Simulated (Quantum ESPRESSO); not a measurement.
# NaF (Villiaumite): zone-centre phonons, part 2 of 5

Which modes does NaF (Villiaumite) have at the zone centre?

Quantum ESPRESSO 7.5; DFT PBE, scalar-relativistic, plane waves, GBRV ultrasoft pseudopotentials.

So far. Step 2 (A probe with smearing): A gap of 6.3 eV opens on this mesh, so the crystal is taken as an insulator; the start stands at 2.5 GPa. Step 4 (Ground state): The cell stands at 0.016 GPa, close enough for phonons.

## 5. Linear response at Γ

At q = 0 one unit cell holds all displacements; symmetry groups them into irreducible representations that are solved one by one. The response to a field gives ε∞ and the Born charges, which polar modes need.

The input, ph.in:

```
phonons
&INPUTPH
  prefix = 'x'
  outdir = './tmp'
  fildyn = 'g.dyn'
  tr2_ph = 1.0d-18
  epsil  = .true.
/
0.000000000000 0.000000000000 0.000000000000
```

Run with:

```sh
$ OMP_NUM_THREADS=1 mpirun -n 4 ph.x -nk 4 -in ph.in > ph.out
```

Log:

```text
[banners, grids, parts of the stress and lines that vanish by symmetry left out]
[banner, memory and clock lines left out]
Program PHONON v.7.5

     ./tmp/x.save/

     IMPORTANT: XC functional enforced from input :
     Exchange-correlation= PBE
                           (   1   4   3   4   0   0   0)
     Any further DFT definition will be discarded
     Please, verify this is what you really want

     G-vector sticks info

     Reading collected, re-writing distributed wavefunctions in ./tmp/

     Number and degeneracy of irreps per q-point
       N         xq(1)         xq(2)         xq(3)   N irreps
       1   0.000000000   0.000000000   0.000000000       2
        3   3

     Calculation of q =    0.0000000   0.0000000   0.0000000

     phonons

     bravais-lattice index     =            0
     lattice parameter (alat)  =       6.3019  a.u.
     unit-cell volume          =     176.9693 (a.u.)^3
     number of atoms/cell      =            2
     number of atomic types    =            2
     kinetic-energy cut-off    =      55.0000  Ry
     charge density cut-off    =     440.0000  Ry
     convergence threshold     =      1.0E-18
     beta                      =       0.7000
     number of iterations used =            4
     Exchange-correlation= PBE
                           (   1   4   3   4   0   0   0)

     celldm(1)=    6.30189  celldm(2)=    0.00000  celldm(3)=    0.00000
     celldm(4)=    0.00000  celldm(5)=    0.00000  celldm(6)=    0.00000

     crystal axes: (cart. coord. in units of alat)
               a(1) = ( -0.7071  0.0000  0.7071 )
               a(2) = (  0.0000  0.7071  0.7071 )
               a(3) = ( -0.7071  0.7071  0.0000 )

     reciprocal axes: (cart. coord. in units 2 pi/alat)
               b(1) = ( -0.7071 -0.7071  0.7071 )
               b(2) = (  0.7071  0.7071  0.7071 )
               b(3) = ( -0.7071  0.7071 -0.7071 )

     Atoms inside the unit cell:

     Cartesian axes

     site n.  atom      mass           positions (alat units)
        1  Na     22.9898   tau(    1) = (    0.00000    0.00000    0.00000  )
        2  F      18.9984   tau(    2) = (   -0.70711    0.70711    0.70711  )

     Computing dynamical matrix for
                    q = (   0.0000000   0.0000000   0.0000000 )

     49 Sym.Ops. (with q -> -q+G )

     G cutoff =  442.6239  (  27581 G-vectors)     FFT grid: ( 45, 45, 45)
     G cutoff =  221.3119  (   9721 G-vectors)  smooth grid: ( 30, 30, 30)
     number of k points=    29
                       cart. coord. in units 2pi/alat
        k(    1) = (   0.0000000   0.0000000   0.0000000), wk =   0.0039062
        k(    2) = (  -0.0883883   0.0883883  -0.0883883), wk =   0.0312500
        k(    3) = (  -0.1767767   0.1767767  -0.1767767), wk =   0.0312500
        [... further k-points left out ...]

     PseudoPot. # 1 for Na read from file:
     ./pseudo/Na.upf
     Pseudo is Ultrasoft, Zval =  9.0
     Using radial grid of  819 points,  5 beta functions with:
                l(1) =   0
                l(2) =   0
                l(3) =   1
                l(4) =   1
                l(5) =   2
     Q(r) pseudized with  8 coefficients,  rinner =    1.250   1.250   1.250
                                                       1.250   1.250

     PseudoPot. # 2 for F  read from file:
     ./pseudo/F.upf
     Pseudo is Ultrasoft, Zval =  7.0
     Using radial grid of  799 points,  4 beta functions with:
                l(1) =   0
                l(2) =   0
                l(3) =   1
                l(4) =   1
     Q(r) pseudized with  8 coefficients,  rinner =    0.950   0.950   0.950

     Mode symmetry, O_h (m-3m)  point group:

     Electric field:
     Dielectric constant
     Born effective charges as d Force / d E

     Atomic displacements:
     There are    2 irreducible representations

     Representation     1      3 modes -  To be done

     Representation     2      3 modes -  To be done

     Alpha used in Ewald sum =   2.8000

     Electric Fields Calculation

      iter #   1   av.it.:   5.5
      thresh= 1.000E-02 alpha_mix =  0.700 |ddv_scf|^2 =  1.821E-08

      iter #   2   av.it.:   9.7
      thresh= 1.349E-05 alpha_mix =  0.700 |ddv_scf|^2 =  1.756E-09

      iter #   3   av.it.:   9.1
      thresh= 4.191E-06 alpha_mix =  0.700 |ddv_scf|^2 =  1.313E-11

      iter #   4   av.it.:   9.4
      thresh= 3.624E-07 alpha_mix =  0.700 |ddv_scf|^2 =  9.179E-14

      iter #   5   av.it.:  10.6
      thresh= 3.030E-08 alpha_mix =  0.700 |ddv_scf|^2 =  4.916E-16

      iter #   6   av.it.:  10.4
      thresh= 2.217E-09 alpha_mix =  0.700 |ddv_scf|^2 =  2.235E-18

      iter #   7   av.it.:  10.1
      thresh= 1.495E-10 alpha_mix =  0.700 |ddv_scf|^2 =  7.817E-20

     End of electric fields calculation

          Dielectric constant in cartesian axis

          (       1.858563512       0.000000000      -0.000000000 )
          (       0.000000000       1.858563512      -0.000000000 )
          (       0.000000000      -0.000000000       1.858563512 )

          Effective charges (d Force / dE) in cartesian axis without acoustic sum rule applied (asr)

           atom    1  Na    Mean Z*:        1.02139
      Ex  (        1.02139       -0.00000        0.00000 )
      Ey  (       -0.00000        1.02139       -0.00000 )
      Ez  (        0.00000       -0.00000        1.02139 )
           atom    2  F     Mean Z*:       -1.01669
      Ex  (       -1.01669        0.00000        0.00000 )
      Ey  (        0.00000       -1.01669       -0.00000 )
      Ez  (        0.00000       -0.00000       -1.01669 )

          Effective charges Sum: Mean:        0.00470
              0.00470        0.00000        0.00000
             -0.00000        0.00470       -0.00000
              0.00000       -0.00000        0.00470

          Effective charges (d Force / dE) in cartesian axis with asr applied:
           atom    1  Na    Mean Z*:        1.01904
      E*x (        1.01904       -0.00000        0.00000 )
      E*y (       -0.00000        1.01904       -0.00000 )
      E*z (        0.00000       -0.00000        1.01904 )
           atom    2  F     Mean Z*:       -1.01904
      E*x (       -1.01904        0.00000       -0.00000 )
      E*y (        0.00000       -1.01904        0.00000 )
      E*z (       -0.00000        0.00000       -1.01904 )

     Representation #   1 modes #   1   2   3

     Self-consistent Calculation

      iter #   1   av.it.:   5.9
      thresh= 1.000E-02 alpha_mix =  0.700 |ddv_scf|^2 =  7.368E-07

      iter #   2   av.it.:  10.6
      thresh= 8.584E-05 alpha_mix =  0.700 |ddv_scf|^2 =  1.311E-09

      iter #   3   av.it.:  10.7
      thresh= 3.621E-06 alpha_mix =  0.700 |ddv_scf|^2 =  5.726E-11

      iter #   4   av.it.:   9.7
      thresh= 7.567E-07 alpha_mix =  0.700 |ddv_scf|^2 =  2.179E-13

      iter #   5   av.it.:  10.6
      thresh= 4.668E-08 alpha_mix =  0.700 |ddv_scf|^2 =  2.037E-15

      iter #   6   av.it.:  10.3
      thresh= 4.514E-09 alpha_mix =  0.700 |ddv_scf|^2 =  8.112E-18

      iter #   7   av.it.:  10.0
      thresh= 2.848E-10 alpha_mix =  0.700 |ddv_scf|^2 =  2.752E-19

     End of self-consistent calculation

     Convergence has been achieved

     Representation #   2 modes #   4   5   6

     Self-consistent Calculation

      iter #   1   av.it.:   6.5
      thresh= 1.000E-02 alpha_mix =  0.700 |ddv_scf|^2 =  1.279E-06

      iter #   2   av.it.:  10.8
      thresh= 1.131E-04 alpha_mix =  0.700 |ddv_scf|^2 =  2.393E-08

      iter #   3   av.it.:  11.1
      thresh= 1.547E-05 alpha_mix =  0.700 |ddv_scf|^2 =  1.627E-10

      iter #   4   av.it.:  10.7
      thresh= 1.275E-06 alpha_mix =  0.700 |ddv_scf|^2 =  4.588E-12

      iter #   5   av.it.:   9.9
      thresh= 2.142E-07 alpha_mix =  0.700 |ddv_scf|^2 =  3.788E-14

      iter #   6   av.it.:  11.2
      thresh= 1.946E-08 alpha_mix =  0.700 |ddv_scf|^2 =  1.481E-16

      iter #   7   av.it.:  10.5
      thresh= 1.217E-09 alpha_mix =  0.700 |ddv_scf|^2 =  1.016E-17

      iter #   8   av.it.:  10.3
      thresh= 3.188E-10 alpha_mix =  0.700 |ddv_scf|^2 =  6.303E-20

     End of self-consistent calculation

     Convergence has been achieved

     Number of q in the star =    1
     List of q in the star:
          1   0.000000000   0.000000000   0.000000000

          Dielectric constant in cartesian axis

          (       1.858563512       0.000000000      -0.000000000 )
          (       0.000000000       1.858563512      -0.000000000 )
          (       0.000000000      -0.000000000       1.858563512 )

          Effective charges (d Force / dE) in cartesian axis without acoustic sum rule applied (asr)

           atom    1  Na    Mean Z*:        1.02139
      Ex  (        1.02139       -0.00000        0.00000 )
      Ey  (       -0.00000        1.02139       -0.00000 )
      Ez  (        0.00000       -0.00000        1.02139 )
           atom    2  F     Mean Z*:       -1.01669
      Ex  (       -1.01669        0.00000        0.00000 )
      Ey  (        0.00000       -1.01669       -0.00000 )
      Ez  (        0.00000       -0.00000       -1.01669 )

          Effective charges Sum: Mean:        0.00470
              0.00470        0.00000        0.00000
             -0.00000        0.00470       -0.00000
              0.00000       -0.00000        0.00470

          Effective charges (d Force / dE) in cartesian axis with asr applied:
           atom    1  Na    Mean Z*:        1.01904
      E*x (        1.01904       -0.00000        0.00000 )
      E*y (       -0.00000        1.01904       -0.00000 )
      E*z (        0.00000       -0.00000        1.01904 )
           atom    2  F     Mean Z*:       -1.01904
      E*x (       -1.01904        0.00000       -0.00000 )
      E*y (        0.00000       -1.01904        0.00000 )
      E*z (       -0.00000        0.00000       -1.01904 )

     Diagonalizing the dynamical matrix

     q = (    0.000000000   0.000000000   0.000000000 )

 **************************************************************************
     freq (    1) =       0.123987 [THz] =       4.135770 [cm-1]
     freq (    2) =       0.123987 [THz] =       4.135770 [cm-1]
     freq (    3) =       0.123987 [THz] =       4.135770 [cm-1]
     freq (    4) =       6.774298 [THz] =     225.966272 [cm-1]
     freq (    5) =       6.774298 [THz] =     225.966272 [cm-1]
     freq (    6) =       6.774298 [THz] =     225.966272 [cm-1]
 **************************************************************************

     Mode symmetry, O_h (m-3m)  point group:

     freq (   1-   3) =          4.1  [cm-1]   --> T_1u G_15  G_4- I
     freq (   4-   6) =        226.0  [cm-1]   --> T_1u G_15  G_4- I
```

The job ended after 25 s (4 MPI ranks of AMD EPYC 9R14 (Zen 4), shared host).

Read from the output:

```yaml
miss_of_the_charge_sum_rule: 0.004700 e
largest_acoustic_frequency_at_the_zone_centre_before_the_sum_rule: 4.14 cm⁻¹
highest_optical_zone_centre_mode_no_lo_to_term: 226.0 cm⁻¹
lowest_optical_zone_centre_mode: 226.0 cm⁻¹
mean_high_frequency_dielectric_constant: 1.859
largest_born_charge_in_size_third_of_the_trace: 1.021 e
```

Born charge (rows field, columns displacement), before the sum rule (e), principal values of the symmetric part by kind of site:

```csv
atom,atoms with these values,low,middle,high,mean
Na1,1,1.02,1.02,1.02,1.02
F2,1,-1.02,-1.02,-1.02,-1.02
```

In full for Na1:

```
1.02 0.00 0.00
0.00 1.02 0.00
0.00 0.00 1.02
```

High-frequency dielectric tensor:

```
1.86 0.00 0.00
0.00 1.86 0.00
0.00 0.00 1.86
```

The acoustic modes at Γ come out as far as 4.1 cm⁻¹ from zero, where they should vanish, a small numerical error; the Born charges miss their sum rule by 0.0047 e, which is good.

## 6. Zone-centre analysis

A rigid shift of the crystal must cost nothing, but grids and finite bases break this; the acoustic sum rule is imposed before the matrix is diagonalised again. With Born charges the intensities follow, and the static dielectric tensor.

The input, dynmat.in:

```
&INPUT
  fildyn = 'g.dyn'
  asr    = 'simple'
  fileig = 'dynmat.eig'
  lperm  = .true.
/
```

Run with:

```sh
$ dynmat.x -in dynmat.in > dynmat.out
```

Log:

```text
[banner, memory and clock lines left out]
Program DYNMAT v.7.5

     Reading Dynamical Matrix from file g.dyn
     ...Force constants read
     ...epsilon and Z* read
     A direction for q was not specified:TO-LO splitting will be absent

     Polarizability (A^3 units)
     multiply by 0.777491 for Clausius-Mossotti correction
         1.791694    0.000000    0.000000
         0.000000    1.791694   -0.000000
        -0.000000   -0.000000    1.791694

     IR activities are in (D/A)^2/amu units

# mode   [cm-1]    [THz]      IR
    1     -0.00   -0.0000    0.0000
    2     -0.00   -0.0000    0.0000
    3     -0.00   -0.0000    0.0000
    4    225.93    6.7733    2.3032
    5    225.93    6.7733    2.3032
    6    225.93    6.7733    2.3032

Electronic dielectric permittivity tensor (relative, adimensional)
         1.858564    0.000000    0.000000
         0.000000    1.858564   -0.000000
        -0.000000   -0.000000    1.858564

 ... with zone-center polar mode contributions
         5.528162    0.000000    0.000000
         0.000000    5.528162    0.000000
         0.000000    0.000000    5.528162
```

Wall time 1.2 s (1 thread).

This step gave:

```yaml
highest_optical_zone_centre_mode_no_lo_to_term: 225.9 cm⁻¹
lowest_optical_zone_centre_mode: 225.9 cm⁻¹
mean_static_dielectric_constant: 5.528
```

Unit eigenvectors of the mass-weighted matrix after the sum rule; no LO-TO term. Modes at Γ, with each element's share of the kinetic energy:

```csv
mode,frequency (cm⁻¹),symmetry,Na %,F %
1,0.0,acoustic,55,45
2,0.0,acoustic,55,45
3,0.0,acoustic,55,45
4,225.9,T1u,45,55
5,225.9,T1u,45,55
6,225.9,T1u,45,55
```

Displacements in mode 5 (225.9 cm⁻¹), the largest set to 1:
```
Na1  0.00  0.00 -0.83
F2   0.00  0.00  1.00
```

Degenerate modes summed, no LO-TO term. Infrared lines, with heights relative to the strongest:

```csv
position (cm⁻¹),lines merged,label,"IR intensity, relative"
226,3,T1u,100
```

Static dielectric tensor (ions relaxed, fixed cell):

```
5.53 0.00 0.00
0.00 5.53 0.00
0.00 0.00 5.53
```

The rule moves no optical mode by more than 0.1 cm⁻¹.

[end of part 2 of 5]

[Host names and launcher messages were left out of these logs when they were recorded.]

[Logs are printed without paths, hosts, clocks, repeated set-up lines and the standing remarks that a program may print on its own settings, such as how far it seeks lower states.]

[Hosts, paths, dates, database ids (printed as entryN), source tags and the programs' standing remarks are cut or masked in the printed files.]
